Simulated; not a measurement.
## Structures of TeRu3: which is lowest?

Plane-wave DFT with scalar-relativistic PAW potentials, cutoff 420 eV, Γ-centred meshes chosen by cell and gap, Gaussian smearing with energies taken to zero width. Every cell was relaxed (cell and atoms) in a run of its own, within the symmetry of its start. Functional: PBE.

Relaxed structures (starts from databases or built by putting these elements on another compound's sites):
A. Pm-3m, 4 atoms in the computed cell, a = 3.957 Å; sites (symmetry × multiplicity) Te m-3m × 1, Ru 4/mm.m × 3; start: built
B. Pm-3n, 8 atoms in the computed cell, a = 5.036 Å; sites (symmetry × multiplicity) Te m-3. × 2, Ru -4m.2 × 6; start: built

Task: Rank them by energy. Could pressure change the order?

Result:
| structure | group | E − E(lowest) (meV/atom) | V (Å³/atom) | gap on mesh (eV) |
| --- | --- | --- | --- | --- |
| A | Pm-3m | 0.0 | 15.49 | 0.00 |
| B | Pm-3n | 313 | 15.96 | 0.00 |

A is lowest, 313 meV/atom under B. The lowest is also the densest of these, so pressure wouldn't bring one of the others in at first order. Other structures may lie lower than all of these, and vibrations aren't counted.

Spin-orbit coupling is left out, which matters for the bands of heavy elements.

Of two timed runs behind this (PBE cell relaxation; inputs of 4 to 8 atoms), the shorter took 10 s of wall time and the longer 41 s, on one thread of Intel Xeon 6975P-C (Granite Rapids). Launch command: `dft run input.yaml --threads 1 --pin off --max-ram 2560MiB --backend cpu --events-out ev --progress --plain --runs-dir out`. The hosts were shared with other jobs. The program was a development build.
